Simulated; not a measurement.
# AlGaN2: the cell at several levels of theory, part 2 of 2

The system is AlGaN2, ordered on the wurtzite lattice (Pmn2_1) with 8 atoms a cell, a generated structure that needn't be the ground state.

Plane waves. Earlier steps stand in the parts before.

## (3) Relaxation with r2SCAN

It starts from the cell of step 2.

Input file input.yaml:

```yaml
crystal:
  lattice:
    - [3.1724270064, 0.0, 0.0]
    - [0.0, 5.4951714539, 0.0]
    - [0.0, 0.0, 5.1369983927]
  atoms:
    - { symbol: Al, position: [0.0, 0.0810131365, 0.0022413044] }
    - { symbol: Ga, position: [0.5, 0.5858701221, 0.0013100346] }
    - { symbol: Al, position: [0.5, 0.9189868635, 0.5022413044] }
    - { symbol: Ga, position: [0.0, 0.4141298779, 0.5013100346] }
    - { symbol: "N", position: [0.0, 0.0743630361, 0.6284012511] }
    - { symbol: "N", position: [0.5, 0.5913118227, 0.6180474099] }
    - { symbol: "N", position: [0.5, 0.9256369639, 0.1284012511] }
    - { symbol: "N", position: [0.0, 0.4086881773, 0.1180474099] }
kpoints:
  mp_grid: { grid: [8, 4, 4] }
hamiltonian:
  xc: r2scan
scf:
  occupations: { method: fermi_dirac, width: 0.02 }
relax:
  f_tol: 0.005
  cell: {}
```

The run is started by

```sh
$ dft run input.yaml --threads 2 --pin off --max-ram 20275MiB --backend cpu --events-out ev --progress --plain --runs-dir out
```

Output:

```text
Engine: dft, x86_64-unknown-linux-gnu
Pseudopotentials: kind: paw
Pseudopotential: Al, paw, valence charge 3, recommended cutoff 500 eV (meta_gga), Al.paw
Pseudopotential: Ga, paw, valence charge 13, recommended cutoff 500 eV (meta_gga), Ga.paw
Pseudopotential: N, paw, valence charge 5, recommended cutoff 500 eV (meta_gga), N.paw
Functional definition: r2SCAN
  parameter k0 = 0.174
  parameter k1 = 0.065
  parameter a1 = 4.9479
  exchange = r2scan_x(k0 = k0, k1 = k1, a1 = a1)
  correlation = r2scan_c
Crystal: 8 atoms, lattice volume = 89.553 Å³
Basis set: ecut = 500 eV, 2245 PW (Γ), exchange–correlation on 96×180×160 points (64 copies of the dense FFT grid, shifted against one another)
Bands: 34, of which v1, the nominal top of the filled ones, is band 26 counted from 1 (25 counted from 0)
Symmetry: 4 space group operations
Space group: Pmn21 (ITA 31), of the structure as read, at distance tolerance 4.5e-5 Å
k-points: 45 of 128 (time reversal used)
Non-local potential: Al, projectors of the file, l = 0: 2, l = 1: 2, l = 2: 1
Non-local potential: Ga, projectors of the file, l = 0: 2, l = 1: 2, l = 2: 3, l = 3: 1
Non-local potential: N, projectors of the file, l = 0: 2, l = 1: 2, l = 2: 1
PAW form: soft (Blöchl's): semilocal exchange-correlation on the pseudo side does not see the compensation charge
PAW frozen core: Al, regenerated for the run's functional (the file was generated under x = pbe(κ = 0.804, μ = 0.2195149727645171), c = pbe(β = 0.06672455060314922))
PAW frozen core: Ga, regenerated for the run's functional (the file was generated under x = pbe(κ = 0.804, μ = 0.2195149727645171), c = pbe(β = 0.06672455060314922))
PAW frozen core: N, regenerated for the run's functional (the file was generated under x = pbe(κ = 0.804, μ = 0.2195149727645171), c = pbe(β = 0.06672455060314922))
PAW one-centre angular grid: Al, 302 points (default); XC on 160 Gauss nodes
PAW one-centre angular grid: Ga, 590 points (default); XC on 160 Gauss nodes
PAW one-centre angular grid: N, 302 points (default); XC on 160 Gauss nodes
Initial density: superposition of atomic densities (neutral atoms: chi_scale 0, normalization atom), corrected by the library's trained network
Initial wavefunctions: pseudopotential atomic-orbital guess
Functional: x = r2scan, c = r2scan; τ floored in thin density (d = 2e-4 eV/Å³)
SCF iter   1: F=—  HF=-10209.476148 eV  |F-HF|=—  |Δ(HF+E_count)|=         —  Δρ=9.80e-3  dr2=4.90e-2  dr2_τ=4.61e-1  ethr=1.77e-3  ⟨swp⟩=6.6  Hψ=6841  notcnv=0  defer=2
preconditioner: auto → Resta (q_TF=auto, 2.492 Å⁻¹)  ε∞=3.9  [insulator: Δε(μ)=3.200 eV  Ē_g=16.551 eV  σ=0.020 eV  W_gap=1.00  n_scr=22 (ndim 8)  ℏωp=28.3 eV  f_vac=0.000  D(μ)=0.00/eV (n_scr^D=0)  ε∞_Penn≈3.9]
SCF iter   2: F=—  HF=-10209.668694 eV  |F-HF|=—  |Δ(HF+E_count)|=   1.93e-1  Δρ=5.29e-3  dr2=1.90e-2  dr2_τ=3.82e-4  ethr=9.42e-5  ⟨swp⟩=3.0  Hψ=3522  notcnv=0  defer=128
SCF iter   3: F=—  HF=-10209.666331 eV  |F-HF|=—  |Δ(HF+E_count)|=   2.36e-3  Δρ=3.07e-3  dr2=4.35e-3  dr2_τ=2.39e-4  ethr=3.65e-5  ⟨swp⟩=2.8  Hψ=2587  notcnv=0  defer=83
automatic band count: iteration 3 solves 33 bands in place of 34: the levels show a gap, and the empty bands left out lie too high to hold charge; the band table lists the bands solved (type scf.n_extra_bands for more)
SCF iter   4: F=—  HF=-10209.665906 eV  |F-HF|=—  |Δ(HF+E_count)|=   4.24e-4  Δρ=3.29e-4  dr2=9.77e-5  dr2_τ=4.17e-5  ethr=8.37e-6  ⟨swp⟩=3.0  Hψ=2768  notcnv=0  defer=83
SCF iter   5: F=—  HF=-10209.665920 eV  |F-HF|=—  |Δ(HF+E_count)|=   1.34e-5  Δρ=1.59e-4  dr2=1.31e-5  dr2_τ=1.80e-6  ethr=1.88e-7  ⟨swp⟩=2.0  Hψ=2564  notcnv=0  defer=83
SCF iter   6: F=—  HF=-10209.665925 eV  |F-HF|=—  |Δ(HF+E_count)|=   4.70e-6  Δρ=5.28e-5  dr2=2.86e-6  dr2_τ=3.14e-7  ethr=2.52e-8  ⟨swp⟩=2.0  Hψ=2178  notcnv=0  defer=83
SCF iter   7: F=—  HF=-10209.665924 eV  |F-HF|=—  |Δ(HF+E_count)|=   2.63e-7  Δρ=1.75e-5  dr2=3.18e-7  dr2_τ=2.45e-8  ethr=5.50e-9  ⟨swp⟩=2.0  Hψ=1945  notcnv=0  defer=83
SCF iter   8: F=-10209.665924 eV  HF=-10209.665924 eV  |F-HF|=8.10e-9  |Δ(HF+E_count)|=   1.79e-8  Δρ=4.53e-6  dr2=2.04e-8  dr2_τ=1.53e-9  ethr=1.92e-10  ⟨swp⟩=4.0  Hψ=5090  notcnv=0
SCF 1 converged in 8 iterations: F = -10209.665924 eV  dr2 = 2.04e-8
relax step   1: F+E_penalty+E_count = -10209.66592423 eV  Δ(F+E_penalty+E_count) = +0.000e0 eV  max|allowed force component| = 7.598e-2 eV/Å  Δτ_max = 0.0000 Å  P = -5.400 GPa  Ω = 89.553 Å³  (8 SCF iters, dr2 threshold 1.00e-7 eV, accepted)
Crystal: 8 atoms, lattice volume = 88.085 Å³
Basis set: ecut = 500 eV, 2223 PW (Γ), exchange–correlation on 96×180×160 points (64 copies of the dense FFT grid, shifted against one another)
Initial density: handed on by an earlier stage of this run
Initial wavefunctions: those handed on with the density
iter 1 solved again at ethr=1.67e-5 eV; its pass at ethr=3.10e-3 eV (dr2=8.67e-3 eV) is discarded
SCF iter   1: F=—  HF=-10209.698369 eV  |F-HF|=—  |Δ(HF+E_count)|=         —  Δρ=3.00e-3  dr2=8.89e-3  dr2_τ=7.19e-3  ethr=1.67e-5  ⟨swp⟩=1.0  Hψ=6861  notcnv=0
automatic band count: iteration 1 solves 30 bands in place of 34: the levels show a gap, and the empty bands left out lie too high to hold charge; the band table lists the bands solved (type scf.n_extra_bands for more)
preconditioner: auto → Resta (q_TF=auto, 2.499 Å⁻¹)  ε∞=4.5  [insulator: Δε(μ)=3.376 eV  Ē_g=15.202 eV  σ=0.020 eV  W_gap=1.00  n_scr=22 (ndim 8)  ℏωp=28.5 eV  f_vac=0.000  D(μ)=0.00/eV (n_scr^D=0)  ε∞_Penn≈4.5]
SCF iter   2: F=—  HF=-10209.702637 eV  |F-HF|=—  |Δ(HF+E_count)|=   4.27e-3  Δρ=1.03e-3  dr2=1.21e-3  dr2_τ=1.24e-4  ethr=1.67e-5  ⟨swp⟩=2.0  Hψ=2634  notcnv=0
SCF iter   3: F=—  HF=-10209.702561 eV  |F-HF|=—  |Δ(HF+E_count)|=   7.65e-5  Δρ=4.26e-4  dr2=1.16e-4  dr2_τ=8.15e-6  ethr=2.33e-6  ⟨swp⟩=2.0  Hψ=1890  notcnv=0
SCF iter   4: F=—  HF=-10209.702579 eV  |F-HF|=—  |Δ(HF+E_count)|=   1.82e-5  Δρ=1.97e-4  dr2=3.60e-5  dr2_τ=4.94e-6  ethr=2.23e-7  ⟨swp⟩=2.0  Hψ=2458  notcnv=0
SCF iter   5: F=—  HF=-10209.702569 eV  |F-HF|=—  |Δ(HF+E_count)|=   1.01e-5  Δρ=4.00e-5  dr2=1.74e-6  dr2_τ=5.93e-8  ethr=6.92e-8  ⟨swp⟩=2.0  Hψ=2489  notcnv=0
SCF iter   6: F=-10209.702569 eV  HF=-10209.702569 eV  |F-HF|=1.94e-7  |Δ(HF+E_count)|=   8.06e-8  Δρ=2.33e-5  dr2=3.43e-7  dr2_τ=4.32e-8  ethr=1.54e-9  ⟨swp⟩=4.0  Hψ=4970  notcnv=0
SCF 2 converged in 6 iterations: F = -10209.702569 eV  dr2 = 3.43e-7
relax step   2: F+E_penalty+E_count = -10209.70256869 eV  Δ(F+E_penalty+E_count) = -3.664e-2 eV  max|allowed force component| = 1.872e-2 eV/Å  Δτ_max = 0.0035 Å  P = -2.280 GPa  Ω = 88.085 Å³  energy of the carried Pulay correction = +6.268e-4 eV  (6 SCF iters, dr2 threshold 8.00e-7 eV, accepted)
Crystal: 8 atoms, lattice volume = 87.040 Å³
Basis set: ecut = 500 eV, 2215 PW (Γ), exchange–correlation on 96×180×160 points (64 copies of the dense FFT grid, shifted against one another)
iter 1 solved again at ethr=8.81e-6 eV; its pass at ethr=3.10e-3 eV (dr2=4.58e-3 eV) is discarded
SCF iter   1: F=—  HF=-10209.708091 eV  |F-HF|=—  |Δ(HF+E_count)|=         —  Δρ=2.16e-3  dr2=4.54e-3  dr2_τ=3.39e-3  ethr=8.81e-6  ⟨swp⟩=1.1  Hψ=5919  notcnv=0
automatic band count: iteration 1 solves 30 bands in place of 34: the levels show a gap, and the empty bands left out lie too high to hold charge; the band table lists the bands solved (type scf.n_extra_bands for more)
preconditioner: auto → Resta (q_TF=auto, 2.504 Å⁻¹)  ε∞=4.5  [insulator: Δε(μ)=3.463 eV  Ē_g=15.274 eV  σ=0.020 eV  W_gap=1.00  n_scr=22 (ndim 8)  ℏωp=28.7 eV  f_vac=0.000  D(μ)=0.00/eV (n_scr^D=0)  ε∞_Penn≈4.5]
SCF iter   2: F=—  HF=-10209.710266 eV  |F-HF|=—  |Δ(HF+E_count)|=   2.18e-3  Δρ=7.60e-4  dr2=6.56e-4  dr2_τ=6.13e-5  ethr=8.74e-6  ⟨swp⟩=2.0  Hψ=2610  notcnv=0
SCF iter   3: F=—  HF=-10209.710216 eV  |F-HF|=—  |Δ(HF+E_count)|=   5.01e-5  Δρ=3.13e-4  dr2=6.06e-5  dr2_τ=4.77e-6  ethr=1.26e-6  ⟨swp⟩=2.0  Hψ=1890  notcnv=0
SCF iter   4: F=—  HF=-10209.710221 eV  |F-HF|=—  |Δ(HF+E_count)|=   5.68e-6  Δρ=1.37e-4  dr2=1.74e-5  dr2_τ=2.06e-6  ethr=1.17e-7  ⟨swp⟩=2.0  Hψ=2483  notcnv=0
SCF iter   5: F=—  HF=-10209.710217 eV  |F-HF|=—  |Δ(HF+E_count)|=   4.12e-6  Δρ=3.01e-5  dr2=1.00e-6  dr2_τ=3.65e-8  ethr=3.35e-8  ⟨swp⟩=2.0  Hψ=2486  notcnv=0
SCF iter   6: F=-10209.710217 eV  HF=-10209.710217 eV  |F-HF|=9.78e-8  |Δ(HF+E_count)|=   2.32e-8  Δρ=1.70e-5  dr2=1.80e-7  dr2_τ=2.60e-8  ethr=1.54e-9  ⟨swp⟩=4.0  Hψ=4899  notcnv=0
SCF 3 converged in 6 iterations: F = -10209.710217 eV  dr2 = 1.80e-7
relax step   3: F+E_penalty+E_count = -10209.71021709 eV  Δ(F+E_penalty+E_count) = -7.648e-3 eV  max|allowed force component| = 8.637e-3 eV/Å  Δτ_max = 0.0015 Å  P = +0.104 GPa  Ω = 87.040 Å³  energy of the carried Pulay correction = +1.079e-3 eV  (6 SCF iters, dr2 threshold 8.00e-7 eV, accepted)
Crystal: 8 atoms, lattice volume = 87.085 Å³
iter 1 solved again at ethr=2.74e-8 eV; its pass at ethr=3.10e-3 eV (dr2=1.43e-5 eV) is discarded
SCF iter   1: F=—  HF=-10209.710218 eV  |F-HF|=—  |Δ(HF+E_count)|=         —  Δρ=1.42e-4  dr2=1.45e-5  dr2_τ=2.71e-5  ethr=2.74e-8  ⟨swp⟩=2.8  Hψ=6755  notcnv=0
automatic band count: iteration 1 solves 30 bands in place of 34: the levels show a gap, and the empty bands left out lie too high to hold charge; the band table lists the bands solved (type scf.n_extra_bands for more)
preconditioner: auto → Resta (q_TF=auto, 2.504 Å⁻¹)  ε∞=4.5  [insulator: Δε(μ)=3.451 eV  Ē_g=15.257 eV  σ=0.020 eV  W_gap=1.00  n_scr=22 (ndim 8)  ℏωp=28.7 eV  f_vac=0.000  D(μ)=0.00/eV (n_scr^D=0)  ε∞_Penn≈4.5]
SCF iter   2: F=—  HF=-10209.710224 eV  |F-HF|=—  |Δ(HF+E_count)|=   5.59e-6  Δρ=6.44e-5  dr2=2.90e-6  dr2_τ=1.52e-7  ethr=2.74e-8  ⟨swp⟩=2.2  Hψ=2476  notcnv=0
SCF iter   3: F=—  HF=-10209.710223 eV  |F-HF|=—  |Δ(HF+E_count)|=   3.08e-7  Δρ=1.80e-5  dr2=2.50e-7  dr2_τ=1.04e-8  ethr=5.58e-9  ⟨swp⟩=2.0  Hψ=1889  notcnv=0
SCF iter   4: F=—  HF=-10209.710223 eV  |F-HF|=—  |Δ(HF+E_count)|=   1.75e-8  Δρ=7.40e-6  dr2=4.86e-8  dr2_τ=4.71e-9  ethr=8.77e-11  ⟨swp⟩=4.1  Hψ=5054  notcnv=0
SCF iter   5: F=-10209.710223 eV  HF=-10209.710223 eV  |F-HF|=5.37e-10  |Δ(HF+E_count)|=   2.39e-8  Δρ=2.49e-6  dr2=5.13e-9  dr2_τ=1.11e-10  ethr=8.77e-11  ⟨swp⟩=4.0  Hψ=5011  notcnv=0
SCF 4 converged in 5 iterations: F = -10209.710223 eV  dr2 = 5.13e-9
relax step   4: F+E_penalty+E_count = -10209.71022323 eV  Δ(F+E_penalty+E_count) = -6.142e-6 eV  max|allowed force component| = 1.356e-3 eV/Å  Δτ_max = 0.0006 Å  P = -0.002 GPa  Ω = 87.085 Å³  energy of the carried Pulay correction = +1.059e-3 eV  (5 SCF iters, dr2 threshold 4.56e-8 eV, accepted)
Basis set: ecut = 500 eV, 2215 PW (Γ), exchange–correlation on 96×160×160 points (64 copies of the dense FFT grid, shifted against one another)
Initial wavefunctions: pseudopotential atomic-orbital guess (no wavefunctions were taken with the density)
iter 1 solved again at ethr=3.20e-8 eV; its pass at ethr=3.10e-3 eV (dr2=1.66e-5 eV) is discarded
SCF iter   1: F=—  HF=-10209.709193 eV  |F-HF|=—  |Δ(HF+E_count)|=         —  Δρ=5.52e-5  dr2=5.20e-7  dr2_τ=6.92e-7  ethr=3.20e-8  ⟨swp⟩=3.0  Hψ=11251  notcnv=0
preconditioner: auto → Resta (q_TF=auto, 2.504 Å⁻¹)  ε∞=4.0  [insulator: Δε(μ)=3.452 eV  Ē_g=16.637 eV  σ=0.020 eV  W_gap=1.00  n_scr=22 (ndim 8)  ℏωp=28.7 eV  f_vac=0.000  D(μ)=0.00/eV (n_scr^D=0)  ε∞_Penn≈4.0]
SCF iter   2: F=—  HF=-10209.709196 eV  |F-HF|=—  |Δ(HF+E_count)|=   2.37e-6  Δρ=3.43e-5  dr2=3.11e-7  dr2_τ=5.69e-8  ethr=1.00e-9  ⟨swp⟩=2.4  Hψ=2612  notcnv=0
SCF iter   3: F=—  HF=-10209.709196 eV  |F-HF|=—  |Δ(HF+E_count)|=   1.60e-7  Δρ=6.40e-6  dr2=1.28e-8  dr2_τ=5.33e-9  ethr=5.97e-10  ⟨swp⟩=2.3  Hψ=2762  notcnv=0
SCF iter   4: F=—  HF=-10209.709196 eV  |F-HF|=—  |Δ(HF+E_count)|=   1.94e-8  Δρ=1.40e-6  dr2=9.09e-10  dr2_τ=1.86e-10  ethr=2.45e-11  ⟨swp⟩=2.0  Hψ=2699  notcnv=0
SCF iter   5: F=—  HF=-10209.709196 eV  |F-HF|=—  |Δ(HF+E_count)|=   1.03e-9  Δρ=3.70e-7  dr2=4.63e-11  dr2_τ=3.03e-12  ethr=1.00e-12  ⟨swp⟩=2.6  Hψ=5678  notcnv=0
SCF iter   6: F=-10209.709196 eV  HF=-10209.709196 eV  |F-HF|=1.09e-11  |Δ(HF+E_count)|=  2.00e-10  Δρ=1.16e-7  dr2=6.69e-12  dr2_τ=1.79e-12  ethr=1.00e-12  ⟨swp⟩=4.0  Hψ=5102  notcnv=0
SCF 5 converged in 6 iterations: F = -10209.709196 eV  dr2 = 6.69e-12
relax step   5: F+E_penalty+E_count = -10209.70919596 eV  Δ(F+E_penalty+E_count) = +1.027e-3 eV  max|allowed force component| = 1.375e-3 eV/Å  Δτ_max = 0.0000 Å  P = -0.003 GPa  Ω = 87.085 Å³  stress off target by 1.18e-2 GPa  SCF on the basis re-selected at this cell (its energy is not comparable with the rows above)  (6 SCF iters)
basis re-selected at this cell: Δ(F+E_penalty+E_count) = +1.027e-3 eV, ΔP = -0.001 GPa vs the last step (what re-selecting the basis moved, of the pressure what is left beyond the Pulay correction that the steps carried, after the strain that the cell walked since its last selection, with what the two solves' SCF thresholds leave and, on support functions, any second-order correction that the steps lacked; it is no measure of the basis error at this ecutwfc). The dense FFT grid was sized anew with the basis: this SCF ran on 24×40×40 points, the steps before it on 24×45×40, so part of this shift can come from that change (see relax.cell in the input reference). This SCF's stress stands 1.18e-2 GPa from its target on what of the cell is left free (relax.cell.stress_tol is 5.00e-2 GPa) and its largest allowed force component is 1.38e-3 eV/Å (relax.f_tol is 5.00e-3 eV/Å): within both
SCF converged after 6 iterations
Free energy (F): -10209.709196 eV
Harris-Foulkes:  -10209.709196 eV  (|F-HF|=1.09e-11)
Internal energy: -10209.709196 eV  (E = F + TS)
E sigma→0 (E₀):  -10209.709196 eV
Fermi energy:    10.025150 eV
--- Per-component energies (eV) ---
  E_band       = -23.231778
  E_kinetic    = 815.563612
  E_local      = -5134.369455  (includes V_loc(G=0)·N_el)
  E_nonlocal   = 1061.556918
  E_hartree    = 2341.619146
  E_xc         = -441.343106
  E_vxc        = -525.718360  (∫ρ·V_xc dr)
  E_paw        = -5479.704830  (= ΣΔE_a)
  E_vpaw       = -951.984215  (= ΣTr[D̂ρ^β])
  E_aug_tail   = -0.000013  (compensation charges beyond the density's cutoff)
  E_vtau       = 28.481339  (kinetic-family band-sum trace: ∫τ·v_τ [+ j·A + Jᵃ·Aᵃ] dr)
  E_ewald      = -3371.486853
  E_core_change = -1.544614  (= ΣΔE_core)
  E_smearing   = -0.000000  (= −TS)
  E_closure    = -0.000000  (closes the sum)
  Σ components = -10209.709196   (vs F -10209.709196, Δ=0.00e0)
--- Forces (eV/Å), atoms counted from 1 ---
  atom   1  Al     0.00000000    -0.00101167     0.00068649
  atom   2  Ga     0.00000000     0.00137544    -0.00040918
  atom   3  Al     0.00000000     0.00101167     0.00068649
  atom   4  Ga     0.00000000    -0.00137544    -0.00040918
  atom   5  N      0.00000000    -0.00007480     0.00033852
  atom   6  N      0.00000000     0.00071374    -0.00080629
  atom   7  N     -0.00000000     0.00007480     0.00033852
  atom   8  N     -0.00000000    -0.00071374    -0.00080629
  max |Σ_I F_I| component: 3.81e-4 eV/Å
--- Stress (GPa, compression-positive) ---
        0.000203      -0.000000      -0.000000
       -0.000000      -0.011752      -0.000000
       -0.000000      -0.000000       0.003415
  P = ⅓ Tr σ = -0.0027 GPa (-0.027 kbar)
--- Relaxed structure (4 steps of the walk, 4 accepted, 1 SCFs on fresh bases) ---
  F+E_penalty+E_count = -10209.70919596 eV   max|allowed force component| = 1.375e-3 eV/Å   (the final SCF, on the basis selected at the relaxed cell)
  cell:  # Å, volume = 87.0852 Å³
    - [3.143535611195369, 1.594962915731882e-18, 3.303996526137693e-18]
    - [2.762741165321505e-18, 5.445402333569348, -1.7741440995116152e-33]
    - [5.350044243733718e-18, -1.6585061019599638e-33, 5.087403373917882]
  atoms:
    - { symbol: Al, position: [-1.9570341185669714e-20, 0.08117225789106661, 0.0022888094241485827] }
    - { symbol: Ga, position: [0.5, 0.5857213928373763, 0.0014038794204477645] }
    - { symbol: Al, position: [0.5, 0.9188277421089334, 0.5022888094241486] }
    - { symbol: Ga, position: [-2.273644694461033e-20, 0.41427860716262377, 0.5014038794204477] }
    - { symbol: N, position: [-3.185329421279826e-20, 0.07505168371522868, 0.6280189575794225] }
    - { symbol: N, position: [0.5, 0.5907489260460463, 0.6182883535759811] }
    - { symbol: N, position: [0.5, 0.9249483162847716, 0.1280189575794224] }
    - { symbol: N, position: [-7.578283592310242e-20, 0.40925107395395377, 0.11828835357598125] }
```

Wall time 38 s (2 threads of AMD EPYC 7R13 (Zen 3), shared host); peak memory 0.79 GiB.

The steps:

| step | energy change (meV/atom) | largest force (eV/Å) | pressure (GPa) | volume (Å³/atom) |
| --- | --- | --- | --- | --- |
| 1 | 0.0 | 0.0760 | -5.40 | 11.194 |
| 2 | -4.6 | 0.0187 | -2.28 | 11.011 |
| 3 | -5.5 | 0.0086 | 0.10 | 10.880 |
| 4 | -5.5 | 0.0014 | 0.00 | 10.886 |
| 5 | -5.4 | 0.0014 | 0.00 | 10.886 |

Step 5 solves the same cell on a plane-wave basis chosen anew, so the energy can jump there without a move.

The table lists every geometry solved, with passes on a fresh basis, whose energies don't compare exactly with the rows above.

```
                       before   after   change
                a (Å)   3.172   3.144  -0.91 %
                b (Å)   5.495   5.445  -0.91 %
                c (Å)   5.137   5.087  -0.97 %
     volume (Å³/atom)  11.194  10.886  -2.76 %
shortest distance (Å)   1.896   1.881  -0.79 %
          space group  Pmn2_1  Pmn2_1     same
```

## (4) The cells side by side

The summary covers parts 1 to 2.

| level | a (Å) | b (Å) | c (Å) | volume (Å³/atom) | space group | SCF geometries |
| --- | --- | --- | --- | --- | --- | --- |
| PBE | 3.172 | 5.495 | 5.137 | 11.194 | Pmn2_1 | 11 |
| r2SCAN | 3.144 | 5.445 | 5.087 | 10.886 | Pmn2_1 | 5 |

**Reading.** The first relaxation changed the volume by +23.6 % from the start. The volume runs from r2SCAN (least) to PBE (most), a spread of 2.8 %, or 0.9 % in length if all axes shared it alike. The meshes differ: PBE 8×4×6, r2SCAN 8×4×4.
